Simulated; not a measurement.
# Is this BRu stable against decomposition?

Computed with an electronic-structure code, DFT PBE, scalar-relativistic, plane waves, PAW. Settings: cutoff 420 eV, Γ-centred meshes spaced at most about 0.3 Å⁻¹, and about 0.25 Å⁻¹ or finer for metals (2π included), Gaussian smearing. No spin polarisation.

The zero of energy is the elements' standard structures at the same level; no fitted shifts are applied.

Temperature and zero-point effects are left out.

The competitors are the elements and 4 reference phases of this chemical system (from databases or known types: B2Ru, B3Ru2, B3Ru7, B8Ru11), relaxed at the same level; other known phases may be missing.

The candidate was reached from: a relaxed cell, shaken at random and relaxed again.

```
B Ru
1.0
     2.86760    0.00000    0.00000
    -1.43380    2.48342    0.00000
     0.00000    0.00000    2.85683
B Ru
1 1
Direct
  0.00000 0.00000 0.00000
  0.33333 0.66667 0.50000
```

Question: Where does it stand against these competitors?

Answer: Stable against them. Its formation energy is -0.325 eV/atom. The lowest competing mixture at this composition is this:

```json
{"phase": "Ru", "space group": "-", "source": "element", "share of atoms": "0.1667", "ΔE_f (eV/atom)": "0.000"}
{"phase": "B3Ru2", "space group": "P6_3/mmc (No. 194)", "source": "COD", "share of atoms": "0.8333", "ΔE_f (eV/atom)": "-0.330"}
```

The mixture lies at -0.275 eV/atom, and the candidate lies 50 meV/atom below it. The candidate matches no cell in the subsets of the Crystallography Open Database and the Materials Project at hand. So it is stable against the phases compared, though an unlisted phase or errors of the functional could undo that. Checks: no imaginary mode at Γ (other wave vectors untested). It has the tungsten carbide type.
